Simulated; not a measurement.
**What DFT gives for NbP**

```
Nb P
1.0
     0.00000    2.57873    2.57873
     2.57873    0.00000    2.57873
     2.57873    2.57873    0.00000
Nb P
1 1
Direct
  0.00000 0.00000 0.00000
  0.50000 0.50000 0.50000
```

Method: PBE, with U_eff = 1.52 eV on Nb d (all-electron-ortho-atomic projectors), collinear spin; PAW, plane waves to 420 eV, 8×8×8 Γ-centred mesh, fermi-dirac occupations (width 0.1 eV), atoms fixed.

The state carries no moments; the state need not be the lowest.

What does the stress say?

The pressure is -6.9 GPa (compression positive), so with the atoms held at these fractions the cell would first shrink.

How is the charge shared?

Bader charges in e: Nb +1.34, P -1.34. In the mean Nb gives up most and P takes most.

Are the atoms at rest?

The forces vanish by the symmetry of the sites.

What happens at the Fermi level?

It is a metal, with about 1.7 states/eV a cell as the mean within 0.25 eV of the Fermi level, mostly Nb d (83 %).

Origin: a known structure type with other elements, at an estimated volume, so it need not be a known compound.

Run time: the run behind this (2 atoms in its input) needed 18 s (wall time) on one thread (processor not recorded). The program was a development build.
